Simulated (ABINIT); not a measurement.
A calculation with ABINIT 10.8.3 (patched build) of NbW (native input, structure typed inline):

Contents of run.abi:

```
# Pseudopotentials
pp_dirpath "./"
pseudos "Nb.GGA_PBE-JTH.xml, W.GGA_PBE-JTH.xml"

# Structure
acell 3*1.0 Angstrom
rprim
     0.0000000000     2.6793400000     2.6793400000
     2.6793400000     0.0000000000     2.6793400000
     2.6793400000     2.6793400000     0.0000000000
ntypat 2
znucl 41 74
natom 2
typat 1 2
xcart
     0.0000000000     0.0000000000     0.0000000000
     5.0632187948     5.0632187948     5.0632187948

# Plane-wave basis
ecut 16.0
pawecutdg 32.0
pawxcdev 0

# k points
kptopt 1
ngkpt 9 9 9
nshiftk 1
shiftk 0.0 0.0 0.0

# Exchange and correlation
ixc 11

# Bands and occupations
nband 18
occopt 3
tsmear 0.00183747

# SCF cycle
nstep 100
tolvrs 1.0e-9

# Output
iomode 3
prtwf 0
prtden 0
prteig 0
prtebands 0
```

Potentials or basis: JTH PAW PBE v2.0.

Run with:

```sh
$ abinit run.abi > log 2>&1
```

The cell was built by a generator and needn't be a form met in nature.

Problem. Write the same calculation in another form: ASE script, structure typed inline.

Solution. As run:

The input run.py:

```python
import json, os
import numpy as np
from ase.units import GPa
from ase.calculators.abinit import Abinit, AbinitProfile
from ase import Atoms

atoms = Atoms(['Nb', 'W'],
              cell=[[0.0, 2.67934, 2.67934], [2.67934, 0.0, 2.67934], [2.67934, 2.67934, 0.0]],
              scaled_positions=[[0.0, 0.0, 0.0], [0.5, 0.5, 0.5]],
              pbc=True)

profile = AbinitProfile(command='abinit', pp_paths=[os.path.abspath('pseudos')])
params = dict(
    pps='pawxml', xc='PBE',
    ecut=435.3822,
    pawecutdg=870.7644,
    pawxcdev=0,
    kptopt=1,
    ngkpt=[9, 9, 9],
    nshiftk=1,
    shiftk=[0.0, 0.0, 0.0],
    ixc=11,
    nband=18,
    occopt=3,
    tsmear=0.05,
    nstep=100,
    tolvrs=1e-09,
    prtwf=0,
    prtden=0,
)

atoms.calc = Abinit(profile=profile, directory='run', **params)
energy = atoms.get_potential_energy()
forces = atoms.get_forces()
stress = atoms.get_stress()
print(f'energy {energy:.6f} eV')
print('forces (eV/A)')
print(np.round(forces, 5))
print('stress (GPa, Voigt, tension positive)', np.round(stress / GPa, 4))
json.dump(dict(energy=energy, forces=forces.tolist(), stress=stress.tolist(), cell=atoms.cell.tolist(), frac=atoms.get_scaled_positions(wrap=False).tolist()), open('results.json', 'w'))
```

Potentials or basis: JTH PAW PBE v2.0.

Launch:

```console
$ python run.py
```

Both were run:

|  | native input, structure typed inline | ASE script, structure typed inline |
| --- | --- | --- |
| Pressure | -0.7 GPa | -0.7 GPa |
| Band gap on the k mesh | none (metal or under the smearing width) | none (metal or under the smearing width) |
| Valence electrons inside the program's atomic spheres | Nb 10.24; W 11.75 | Nb 10.24; W 11.75 |

Keys that steer only the numerical path or the files written may differ.

Timing: of two timed runs behind this (PBE single point; inputs of 2 atoms), the shorter took 24 s of wall time and the longer 25 s, on one thread of Arm Neoverse V1. The hosts were shared with other jobs.
